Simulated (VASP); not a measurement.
Wanted: the native input for a VASP 6.6.1 run.

```yaml
Task: single point
Functional: PBE
Potentials_or_basis: VASP PAW PBE potentials, release 64 (Ga_d, As)
Cutoff: 520 eV
k_mesh: 8 × 8 × 8
Occupations: fermi-dirac, width 0.02 eV
Spin: no spin polarisation
Dipole_correction: no
Further_INCAR_settings: ALGO = Normal; EDIFF = 1e-06; NBANDS = 16
```

The structure of GaAs lies in POSCAR:

```
GaAs
1.0
    0.0667191540      2.8330850947      2.8330850947
    2.8330850947      0.0667191540      2.8330850947
    2.8998042487      2.8998042487      0.0000000000
Ga As
1 1
Direct
    0.0030645730      0.0030645730     -0.0030645730
    0.2469354270      0.2469354270      0.2530645730
```

The cell was built by a generator and needn't be a form met in nature.

The cell isn't the ideal one: shear_xy strain +4.7%.

These files were run (other wordings do the same):

INCAR

```
  ALGO = Normal
  EDIFF = 1E-6
  ENCUT = 520
  GGA = PE
  ISIF = 2
  ISMEAR = -1
  LASPH = T
  LCHARG = F
  LREAL = F
  LWAVE = F
  NBANDS = 16
  NELM = 100
  PREC = Accurate
  SIGMA = 0.02
```

KPOINTS

```
k-points
0
Gamma
  8 8 8
```

Potentials or basis: VASP PAW PBE potentials, release 64 (Ga_d, As).

Launch:

```sh
$ cat potpaw_PBE.64/Ga_d/POTCAR potpaw_PBE.64/As/POTCAR > POTCAR
$ mpirun -np 1 vasp_std > vasp.out
```

It gave:

```yaml
Pressure: 3.0 GPa
Largest_force: 0.036 eV/Å
Band_gap_on_the_k_mesh: 0.26 eV, direct
```

Wall time 36 s on 1 thread of Intel(R) Xeon(R) 6975P-C (Granite Rapids), with other jobs on the host, peak memory 0.22 GiB.
